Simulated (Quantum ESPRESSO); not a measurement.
Runs of Quantum ESPRESSO 7.5 on Ni2C. The cell holds a slab with vacuum, 6 atoms: a = 2.492 Å, b = 2.492 Å, c = 21.052 Å, α = 90.00°, β = 90.00°, γ = 120.00°. The cell was built by a generator and needn't be a form met in nature.

```tsv
level	potentials or basis	cutoff (eV)	form of the LDA correlation	gap on the mesh (eV)	moment (μB)	largest force (eV/Å)
PBE+D3(BJ)	SSSP 1.3 efficiency PBE	748	-	none	2.67	(c)
rev-vdW-DF2	SSSP 1.3 efficiency PBE	748	-	none	0.63	1.17
PBE	SSSP 1.3 efficiency PBE	748	-	none	2.67	(b)
vdW-DF-cx	SSSP 1.3 efficiency PBE	748	-	none	2.63	1.12
LDA	PseudoDojo 0.4.1 SR LDA standard	1333	PW92	none	2.43	(a)
```

Alike in all rows: task single point; spin collinear, ferromagnetic start; cell as given; k mesh 10 × 10 × 1; smearing cold 0.15 eV.

Fill in the values left out.

(a) 0.97; (b) 1.05; (c) 1.11.

Caveats: the potentials were made for another functional, which shifts forces and pressure (some runs).

A k mesh can miss the band edges.

A gap of «none» marks a metal or a gap under the smearing width.

Not every run made on this cell is shown here.

Wall time of the runs with 6 atoms in the input: LDA single point, 10 min; PBE+D3(BJ) single point, 14 min; PBE single point, 16 min; vdW-DF-cx single point, 17 min; rev-vdW-DF2 single point, 39 min. They ran on one thread of various AMD EPYC and Intel Xeon processors. Each time covers all that its run computed. The hosts were shared with other jobs.
